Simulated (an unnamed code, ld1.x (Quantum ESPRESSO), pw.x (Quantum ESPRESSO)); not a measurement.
**Equation-of-state test of one TM potential (Rb (Z = 37))**

- Element: Rb
- Generator: ld1.x (Quantum ESPRESSO) 7.5
- Type: norm-conserving Troullier–Martins (Kleinman–Bylander form)
- Functional: LDA (PW92)
- Relativity: scalar-relativistic
- Frozen core: [Kr]
- Valence charge: 1
- Reference configuration: 4d0 5s0.5 5p0.5
- Partial waves: 5p (bound): rc 5.72 bohr; 4d (bound, empty): rc 5.72 bohr; 5s (bound): rc 5.72 bohr
- Local potential: the s channel
- Core correction: Bessel-smoothed model core inside 3.40 bohr

Atomic tests: cutoffs needed: 6 Ry and 6 Ry (the cutoffs (Ry, on a coarse ladder) from which the occupation-weighted sum of valence levels, in a spherical-Bessel basis at the reference potential, stays within 10 and 1 mRy of its value at 400 Ry); ghost test: no extra level below or beside the all-electron valence levels (p, d, s, f tested) (spherical-Bessel basis up to 400 Ry, 20 bohr box); largest excitation error: -8.1 meV (all-electron minus pseudo) for 4d0 5s0 5p1, out of 5 test configurations.

Crystal test: diamond Rb in pw.x 7.5, no spin, 8³ k-points, Fermi–Dirac smearing 0.01 Ry, cutoffs 50/200 Ry. The reference is all-electron LAPW (unnamed code) with the same functional, mesh and smearing; V0 and B0 come from Birch–Murnaghan fits to the pressures at five volumes. Errors are pseudo minus all-electron; Δ is the rms difference of the E(V) curves that follow from these fits, minima aligned, over ±6 % about the mean V0. Mesh and smearing are coarse, so the numbers serve the comparison and aren't converged zero-temperature values; the lattice is a test structure that the element need not adopt.

```tsv
V (Å³/atom)	P all-electron (GPa)	P pseudo (GPa)
113.351	0.07	0.05
116.334	0.03	0.02
119.317	-0.00	-0.01
122.300	-0.03	-0.03
125.283	-0.06	-0.06
```

All-electron: a0 = 9.839 Å (V0 = 119.05 Å³/atom), B0 = 1.2 GPa.

Pseudopotential: mean pressure error (GPa): -0.01; a0 (Å): 9.820; a0 error (%): -0.19; B0 error (%): -10.2; Δ (meV/atom): 0.2. The largest radius (5.72 bohr) exceeds half the bond length (4.03 bohr), so the spheres overlap, which is one possible source of error among others. This is a poor potential for the solid.

Problem. At the middle volume, how do free energy and pressure move when the wave cutoff is lowered (ecutrho kept at four times it)?

Solution.

```tsv
cutoff (Ry)	shift of F (meV/atom)	shift of P (GPa)
22	+0.0	+0.00
30	-0.0	+0.00
40	-0.0	+0.00
```

The run at the middle volume (29 k-points, 6 iterations) took about 28 s on one core of a shared host (Neoverse-V1, 32 threads, 247 GiB, load 8).
